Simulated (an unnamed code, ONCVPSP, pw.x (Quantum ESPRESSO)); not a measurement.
Equation-of-state test of one ONCV potential (copper)

ONCVPSP 4.0.1.1 (patched build) input, shortened (lines: element, Z, core and valence counts, functional; n l f; lmax; l rc ep ncon nbas qcut; lloc lpopt rc5 dvloc0; l nproj debl; icmod fcfact rcfact), PBEsol, scalar-relativistic:

```
  Cu 29.00    5    2  -116133      upf
    1    0    2.00
    2    0    2.00
    2    1    6.00
    3    0    2.00
    3    1    6.00
    3    2   10.00
    4    0    1.00
    2
    0    2.25    0.00    4    7    3.30
    1    2.05    0.03    5   10    3.80
    2    1.40    0.00    3    7   10.40
    4    1    1.05   -1.00
    0    3    0.90
    1    1    3.20
    2    2    1.00
    0    0.00    0.00
```

Crystal test: fcc Cu in pw.x 7.5, no spin, 16³ k-points, Fermi–Dirac smearing 0.01 Ry, cutoffs 120/480 Ry. The reference is all-electron LAPW (unnamed code) with the same functional, mesh and smearing; V0 and B0 come from Birch–Murnaghan fits to the pressures at five volumes. Errors are pseudo minus all-electron; Δ is the rms difference of the E(V) curves that follow from these fits, minima aligned, over ±6 % about the mean V0. Mesh and smearing are coarse, so the numbers serve the comparison and aren't converged zero-temperature values; the lattice is a test structure that the element need not adopt.

```
V (Å³/atom)  P all-electron (GPa)  P pseudo (GPa)
     10.789                  9.10           12.81
     11.073                  3.92            9.55
     11.357                 -0.53            5.99
     11.641                 -4.36            1.93
     11.925                 -7.66           -2.36
```

All-electron: a0 = 3.564 Å (V0 = 11.32 Å³/atom), B0 = 167.7 GPa.

Pseudopotential: mean pressure error (GPa): +5.49; a0 (Å): 3.611; a0 error (%): +1.31; B0 error (%): +5.1; Δ (meV/atom): 14.9. This is a poor potential for the solid. The generator flags a localised state at positive energy (p at 31 eV). Atomic configuration tests: 2 of 4 tests not solved or not reliable.

At the middle volume, how do free energy and pressure move when the wave cutoff is lowered (ecutrho kept at four times it)?

```tsv
cutoff (Ry)	shift of F (meV/atom)	shift of P (GPa)
54	+38162.9	-1714.41
72	+5402.7	-482.36
96	+74.0	-16.54
```

The run at the middle volume (145 k-points, 9 iterations) took about 18 s on one core of a shared host (AMD EPYC 9R45 96-Core Processor, 96 threads, 376 GiB, load 33).
